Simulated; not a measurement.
## EuN, relaxed from a WC-type start to space group Amm2 (read at 0.02 Å)

Method: PBE+U (U_eff = 6 eV on Eu 4f), scalar-relativistic; collinear spin; PAW, 420 eV, 10×10×10 k-mesh, Gaussian smearing of 0.05 eV; PAW files: the program's generated set soft_2.

```
Eu N
1.0
     3.43557    0.00000    0.00000
    -1.71778    3.00633    0.00000
     0.00000    0.00000    3.12939
Eu N
1 1
Direct
  0.99536 0.99073 0.00000
  0.67130 0.34261 0.50000
```

This is a trial structure; measured cells of the compound in the Crystallography Open Database are in space group Fm-3m (rock salt).

Magnetic state: ferromagnetic, site spin moments Eu 6.09; N -0.28 μB.

At this volume the pressure is 0.09 GPa.

The cell has space group Amm2 (read at 0.01 Å). In it the stress is 0.12, 0.06, 0.08, 0.00, 0.00, 0.00 GPa and the largest force component 0.002 eV/Å. Each change below starts from this cell, without further relaxation. Stress is in GPa, positive in compression, in the order xx, yy, zz, yz, xz, xy; energies are counted from the cell above and are free energies with the smearing's entropy, which match forces and stress in a metal.

Question: What happens when atom 1 (Eu) is moved by 0.05 Å along x?

Answer: The energy changes by 0.5 meV per cell, and the force on it along the shift is -0.0267 eV/Å (−F/u = 0.53 eV/Å²). Stress: 0.22, 0.04, 0.17, 0.00, 0.00, 0.51.
```
atom  Fx (eV/Å)      Fy     Fz
 Eu1     -0.027   0.017  0.000
  N2      0.027  -0.017  0.000
```

Question: What stress follows from an engineering strain of -1 % in xx, atoms carried along?

Answer: 2.07, 0.73, 0.07, 0.00, 0.00, 0.00 GPa; the energy changes by 2.2 meV per cell.
The change of the stress over the strain gives a clamped-atom stiffness of about 195 GPa for this component, a secant value that lies under the elastic constant in tension and over it in compression, by several per cent for each per cent of strain.
In a harmonic crystal the energy would rise by V(½Cε² − σ₀ε), with σ₀ the stress of the unstrained cell, = 2.2 meV, which matches.

With a Hubbard U or exact exchange the result depends on the state in which the open shell ends, and a lower one can't be excluded. Spin–orbit coupling, which matters for such heavy elements, is left out. Site moments are of spin, integrated over atomic spheres. For an f⁶ shell, the formal count of Eu here, Hund's rules give L = S = 3 and J = 0, a non-magnetic ion. Spin-polarised DFT, with or without U, favours a large spin moment instead, a known failure, so moments and magnetic energies here aren't predictions.

Run times: 3 timed runs behind this (inputs of 2 atoms) took 13 to 41 s of wall time each, on 2 threads of AMD EPYC 9R45 (Zen 5). Launch command: `dft run input.yaml --threads 2 --pin off --max-ram 2662MiB --backend cpu --events-out ev --progress --plain --runs-dir out`. The hosts were shared, and the program was a development build.
